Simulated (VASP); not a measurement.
# SrTe in VASP 6.6.1, single-point calculation

INCAR

```
EDIFF = 1E-7
SIGMA = 0.02
PREC = Accurate
LREAL = .FALSE.
NELECT = 16.1
LASPH = .TRUE.
ISIF = 2
IBRION = -1
GGA = PS
ENCUT = 520
ISMEAR = -1
LCHARG = .FALSE.
NBANDS = 15
NSW = 0
LWAVE = .FALSE.
NELM = 63
```

KPOINTS

```
KPOINTS created by Atomic Simulation Environment
0
Gamma
6 6 6
0 0 0
```

POSCAR

```
Sr Te
 1.0000000000000000
     0.0000000000000000    3.3527582036000001    3.3359944124999998
     3.3527582036000001    0.0000000000000000    3.3359944124999998
     3.3527582036000001    3.3527582036000001    0.0000000000000000
 Sr  Te
   1   1
Cartesian
  0.0000000000000000  0.0000000000000000  0.0000000000000000
  3.3527582036000001  3.3527582036000001  3.3359944124999998
```

The recommended PBE PAW datasets give the neutral cell 16 valence electrons.

Command

```
mpirun -np 1 vasp_std
```

OSZICAR

```
N       E                     dE             d eps       ncg     rms          rms(c)
DAV:   1     0.660924080579E+02    0.66092E+02   -0.68230E+03   900   0.927E+02
DAV:   2    -0.448557019259E+01   -0.70578E+02   -0.65359E+02  1159   0.174E+02
DAV:   3    -0.836366866430E+01   -0.38781E+01   -0.38520E+01  1317   0.349E+01
DAV:   4    -0.849441599967E+01   -0.13075E+00   -0.13067E+00  1244   0.631E+00
DAV:   5    -0.849677945935E+01   -0.23635E-02   -0.23634E-02  1264   0.803E-01    0.153E+01
DAV:   6    -0.838119181016E+01    0.11559E+00   -0.13320E-01  1068   0.207E+00    0.910E+00
DAV:   7    -0.837405478288E+01    0.71370E-02   -0.13308E-01  1169   0.235E+00    0.971E-01
DAV:   8    -0.837269565156E+01    0.13591E-02   -0.17456E-02   949   0.630E-01    0.347E-01
DAV:   9    -0.837284155431E+01   -0.14590E-03   -0.94969E-04  1188   0.187E-01    0.104E-01
DAV:  10    -0.837288505698E+01   -0.43503E-04   -0.51912E-05  1130   0.418E-02    0.276E-02
DAV:  11    -0.837289401615E+01   -0.89592E-05   -0.79562E-06  1082   0.180E-02    0.110E-02
DAV:  12    -0.837289395246E+01    0.63694E-07   -0.47171E-07  1247   0.388E-03
   1 F= -.83728940E+01 E0= -.83723031E+01  d E =-.118178E-02
```

From OUTCAR

```
k-points           NKPTS =     30   k-points in BZ     NKDIM =     30   number of bands    NBANDS=     15

   NELECT =      16.1000    total number of electrons

   dimension x,y,z NGX =    36 NGY =   36 NGZ =   36
   dimension x,y,z NGXF=    72 NGYF=   72 NGZF=   72

  energy-cutoff  :      520.00
  volume of cell :       75.00
      direct lattice vectors                 reciprocal lattice vectors
     0.000000000  3.352758204  3.335994412    -0.149130945  0.149130945  0.149880347
     3.352758204  0.000000000  3.335994412     0.149130945 -0.149130945  0.149880347
     3.352758204  3.352758204  0.000000000     0.149130945  0.149130945 -0.149880347

 k-points in reciprocal lattice and weights: KPOINTS created by Atomic Simulation Env
   0.00000000  0.00000000  0.00000000       0.005
   0.16666667  0.00000000  0.00000000       0.037
   0.33333333  0.00000000  0.00000000       0.037
   0.50000000  0.00000000  0.00000000       0.019
   0.16666667  0.16666667  0.00000000       0.009
   0.33333333  0.16666667  0.00000000       0.037
   0.50000000  0.16666667  0.00000000       0.037
  -0.33333333  0.16666667  0.00000000       0.037
   ...

 E-fermi :   4.8103

 k-point     1 :       0.0000    0.0000    0.0000
  band No.  band energies     occupation
      1     -31.9737      2.00000
      2     -13.9833      2.00000
      3     -13.9833      2.00000
      4     -13.9832      2.00000
      5      -7.3940      2.00000
      6       2.5818      2.00000
      7       2.5818      2.00000
      8       2.5866      2.00000
      9       5.2001      0.00000
     10       5.8045      0.00000
     11       5.8045      0.00000
     12       5.8376      0.00000
     13       6.4820      0.00000
     14       6.5038      0.00000
     15       9.9020      0.00000

 k-point     2 :       0.1667    0.0000    0.0000
  band No.  band energies     occupation
      1     -31.9727      2.00000
      2     -14.0153      2.00000
      3     -13.9849      2.00000
      4     -13.9846      2.00000
      5      -7.2505      2.00000
      6       1.5335      2.00000
      7       2.2242      2.00000
      8       2.2271      2.00000
      9       5.6227      0.00000
     10       6.1601      0.00000
     11       6.1770      0.00000
     12       6.6502      0.00000
     13       7.1764      0.00000
     14       7.2034      0.00000
     15      10.7538      0.00000

 k-point     3 :       0.3333    0.0000    0.0000
  band No.  band energies     occupation
      1     -31.9706      2.00000
      2     -14.0774      2.00000
      3     -13.9881      2.00000
      4     -13.9872      2.00000
      5      -6.9415      2.00000
      6       0.2537      2.00000
      7       1.7016      2.00000
      8       1.7032      2.00000
      9       5.8789      0.00000
     10       7.0346      0.00000
     11       7.0425      0.00000
     12       8.1006      0.00000
     13       8.6730      0.00000
     14       8.7054      0.00000
     15      10.4841      0.00000

 ...

  Total       -0.1181661     -0.1181661      0.0320153      0.0000000      0.0000000      0.0000000
  in kB       -2.5243161     -2.5243161      0.6839258      0.0000000      0.0000000      0.0000000
  external PRESSURE =      -1.4549021 kB  Pullay stress =       0.0000000 kB

 POSITION                                       TOTAL-FORCE (eV/Angst)
 -----------------------------------------------------------------------------------
      0.00000      0.00000      0.00000        -0.000000     -0.000000      0.000000
      3.35276      3.35276      3.33599         0.000000      0.000000     -0.000000
 -----------------------------------------------------------------------------------
    total drift:                                0.000000      0.000000      0.000000

  FREE ENERGIE OF THE ION-ELECTRON SYSTEM (eV)
  ---------------------------------------------------
  free  energy   TOTEN  =        -8.3728939525 eV

  energy  without entropy=       -8.3717121768  energy(sigma->0) =       -8.37230306
```

It converged. Results: pressure -0.1 GPa.

The cell is charged and sits in a uniform background.

On sound settings PBE gives a gap of 1.73 eV on its mesh and a pressure of 0.5 GPa for the intended cell.

The run took about 28 s on one core of a shared host (Intel Xeon Platinum 8488C) and held 0.21 GiB at most.
